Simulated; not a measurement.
# Se started on a N site in β-Si3N4, 168 atoms, charge +1 (first site at 0.167, 0.333, 0.417 in fractions of the cell)

All numbers come from an electronic-structure code (PAW, plane waves, no spin–orbit coupling) at the single k point (¼, ¼, ¼) without its symmetry partners. The atoms were relaxed with PBEsol in a fixed cell; other functionals are single points on those atoms unless said otherwise. The valence top and gap of the host come from its small cell on a dense mesh, with the band extrema sought between the mesh points, lined up by the mean potential, PBEsol gap 4.19 eV, HSE06 gap 5.76 eV. The charge correction uses an assumed dielectric constant of 8.

Cell: a = 15.249 Å, b = 15.249 Å, c = 8.731 Å, α = 90.00°, β = 90.00°, γ = 120.00°.

Nearest atoms after relaxation, from the placed atom (for vacancies from the middle of the vacant sites): Si at 2.19 Å, Si at 2.19 Å, Si at 2.19 Å, N at 2.92 Å, N at 2.92 Å, N at 2.92 Å, N at 2.92 Å, N at 2.92 Å.

Chemical potentials μ are those of reference phases of the elements at zero temperature by the same functional (the usual solids, diamond for C, grey Sn, and the molecules H2, N2, O2, F2, Cl2, Br2 and S8).

```csv
functional,E(defect) − E(host) − Σ nμ + q·E_VBM (eV),monopole (eV),alignment (eV),formation energy at E_F = VBM (eV),moment (μB),"wall time, shared host"
PBEsol,3.33,0.20,0.04,3.57,0 (no spin),9.9 s on NVIDIA GB200 (relaxation)
```

Task: Estimate the formation energy and moment that HSE06 gives on these atoms.

Result: 2.60 eV at E_F = VBM (2.36 eV before the monopole term 0.20 eV and the alignment 0.04 eV), moment 0 (no spin).

HSE06 one-electron levels near the gap (the ten most localised at most), from the host's valence top, not corrected for the charge's images:

```tsv
level (eV)	spin	filling	atoms sharing it	element of the atom with most weight
-0.22	both	2.00	38.7	N
-0.17	both	2.00	88.7	spread
-0.12	both	2.00	52.9	spread
0.47	both	2.00	4.4	Se
6.03	both	0.00	55.1	spread
```

All elements are taken at their own reference at once; growth conditions shift these energies, within the limits that competing phases set.

One k point and a cell of this size can leave errors of several tenths of an eV in such numbers.
